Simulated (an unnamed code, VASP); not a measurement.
# Ti in VASP and in the unnamed code

```
Ti
1.0
     1.45343    0.83914    2.37492
    -1.45343    0.83914    2.37492
     0.00000   -1.67828    2.37492
Ti
1
Cartesian
  0.0000 0.0000 0.0000
```

Alike in both runs: functional r2SCAN; k mesh 9 × 9 × 9; occupations gaussian, width 0.1 eV; no spin polarisation.

The unnamed code relaxed the structure, and its values are those at the end. VASP's run is a single point on that final structure, the one shown.

```csv
,VASP,unnamed code
version,VASP 6.6.1,unnamed code
potentials or method,"VASP PAW PBE potentials, release 64 (Ti_sv)","scalar-relativistic, plane waves, PAW"
plane-wave cutoff (eV),520,500
valence electrons in the cell,12,12
```

|  | VASP | unnamed code | unnamed code less VASP |
| --- | --- | --- | --- |
| gap on the k mesh at the Fermi level (eV) | none | none | - |
| pressure (GPa) | 0.4 | 0.1 | -0.36 |

A gap of «none» marks a metal or a gap that the smearing closes.

Caveats: the PAW data sets were made with another functional, which shifts forces and pressure a little (VASP).
